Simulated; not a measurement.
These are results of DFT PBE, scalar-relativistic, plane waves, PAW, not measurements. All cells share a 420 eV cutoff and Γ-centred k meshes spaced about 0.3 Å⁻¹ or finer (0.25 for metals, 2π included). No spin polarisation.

Relaxed structures of Ba2HgW2, with energies over the first row. Coordination counts all near atoms (those within 1.25 times the shortest distance at each site; a plus sign parts nearer from farther groups; a slash parts the counts of unlike sites).

| # | form | sites | V (Å³/atom) | coordination | ΔE (meV/atom) |
| --- | --- | --- | --- | --- | --- |
| 1 | P-6m2 | Ba 2h; Hg 1a; W 1b, 1f | 33.7 | Ba 9+6, Hg 6+6, W 3 | 0 |
| 2 | P4/mmm | Ba 2h; Hg 1a; W 2e | 30.0 | Ba 12, Hg 12, W 4 | 84 |
| 3 | I4/mmm | Ba 4e; Hg 2a; W 4d | 30.0 | Ba 12, Hg 12, W 4 | 87 |
| 4 | P4/mmm | Ba 2h; Hg 1b; W 1c, 1a | 29.9 | Ba 1+8, Hg 12, W 4/4+2 | 130 |
| 5 | Cmmm | Ba 4j; Hg 2a; W 4i | 30.1 | Ba 15, Hg 2, W 2+1 | 134 |

A further structure, relaxed alike:

```
CELL_PARAMETERS angstrom
-1.73805 1.73805 11.53451
1.73805 -1.73805 11.53451
1.73805 1.73805 -11.53451
ATOMIC_POSITIONS crystal
Ba 0.38604 0.38604 0.00000
Ba 0.61396 0.61396 0.00000
Hg 0.00000 0.00000 0.00000
W 0.22940 0.22940 0.00000
W 0.77060 0.77060 0.00000
```

Question: Place it among the others.

Answer: It is the lowest, 69 meV/atom below row 1, with space group I4/mmm (No. 139) and 27.9 Å³/atom. Counting all near atoms, this cell has Ba 13, Hg 12, W 4 and row 1 has Ba 9+6, Hg 6+6, W 3. Around Ba lie 4 Ba at 3.48 Å, 4 Hg at 3.60 Å and 5 W at 3.61–3.62 Å; Hg is surrounded by 4 Hg at 3.48 Å and 8 Ba at 3.60 Å; W has 4 W at 2.64 Å, 4 W at 3.48 Å and 5 Ba at 3.61–3.62 Å.

Even the lowest cell shown lies +0.44 eV/atom against the elements' standard structures at this level. The k mesh leaves some 4 meV/atom of noise in the energy of each metallic cell. Spin–orbit coupling, which can matter for Hg and W, is left out. A magnetic state wasn't ruled out in cells without spin, among them P4/mmm at 30.0 Å³/atom. Cells relaxed within their symmetry can be saddle points. Some candidate types were left out of the draw beforehand, so a known form may be missing.

Run times: 6 of the runs behind this (PBE cell relaxation; inputs of 5 atoms) took 2.6 to 13 min of wall time each (median 5.4 min), on one thread of Intel Xeon at 2.5 GHz (Skylake/Cascade Lake). Launch command: `dft run input.yaml --threads 1 --pin off --max-ram 2560MiB --backend cpu --events-out ev --progress --plain --runs-dir out`. The hosts were shared, so the times are rough. The program was a development build.
